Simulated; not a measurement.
The cell of Si is invented: one element on all sites of the DyCuSb2 type (P-1, No. 2). The dimensions are guesses.

```cif
data_structure
_symmetry_space_group_name_H-M 'P 1'
_symmetry_Int_Tables_number 1
_cell_length_a 4.1346
_cell_length_b 4.1394
_cell_length_c 9.3585
_cell_angle_alpha 89.836
_cell_angle_beta 89.581
_cell_angle_gamma 89.849
_cell_volume 160.16
loop_
_atom_site_label
_atom_site_type_symbol
_atom_site_fract_x
_atom_site_fract_y
_atom_site_fract_z
_atom_site_occupancy
Si1 Si 0.75117 0.25137 0.25027 1
Si2 Si 0.24883 0.74863 0.74973 1
Si3 Si 0.75860 0.74566 0.00027 1
Si4 Si 0.24139 0.25434 0.99973 1
Si5 Si 0.74473 0.24781 0.83855 1
Si6 Si 0.25527 0.75219 0.16145 1
Si7 Si 0.25098 0.25011 0.50000 1
Si8 Si 0.74902 0.74989 0.50000 1
```

Computed with an electronic-structure code, DFT PBE, scalar-relativistic, plane waves, PAW. Cutoff 420 eV, Gaussian smearing, Γ-centred meshes. Cell and atoms relax first on a coarse mesh and then on a finer one. In between, the cell is made exact in the group found at 0.06 Å. In metals the finer mesh still leaves noise of several meV/atom or more. The steps can't lower the symmetry of their start. No spin polarisation.

A guess keeps its type if space group and coordination stay and the shape of the cell changes little (axis ratios within about 15 %, angles within 6°); the volume may change.

**Question.** Does this structure survive the relaxation?

**Answer.** It doesn't keep its type. The symmetry goes from P-1 (No. 2) to Pnma (No. 62). The volume per atom shrinks by 12.5 %, from 20.0 to 17.5 Å³. The shortest distance goes from 2.56 Å (Si–Si) to 2.40 Å (Si–Si). Counting neighbours within 15 % of an atom's shortest distance, the start has Si 4/6/8/12 and the end Si 4/6. In detail, at the end Si on its first site has 4 Si at 2.40–2.45 Å; Si on its second site has 4 Si at 2.40–2.45 Å and 2 Si at 2.69 Å.

Space group Pnma (No. 62). a = 8.062 Å, b = 3.665 Å, c = 4.742 Å, α = 90.00°, β = 90.00°, γ = 90.00°
```tsv
atom	site	symmetry	x	y	z
Si	4c	.m.	0.1578	0.7500	0.9794
Si	4c	.m.	0.5671	0.2500	0.8267
```

The last run used a 6×10×8 mesh (in the run's order of axes) for its 8-atom cell and Gaussian smearing of 0.10 eV. A structure relaxed within its symmetry needn't be a true minimum. Another cell of Si relaxed alike, in P6/mmm, lies 71 meV/atom lower, so this cell isn't the stable form at this level.

In counts of neighbours, a slash parts the counts of unlike sites.

Wall time of the runs, where recorded: PBE single point (8 atoms), 5.2 s; PBE cell relaxation (5 runs), 33 s to 6.8 min each. They ran on one thread of Arm Neoverse V1. Launch command: `dft run input.yaml --threads 1 --pin off --max-ram 2560MiB --backend cpu --events-out ev --progress --plain --runs-dir out`. This isn't a like-for-like benchmark. The hosts were shared, so the times are rough. The program was a development build.
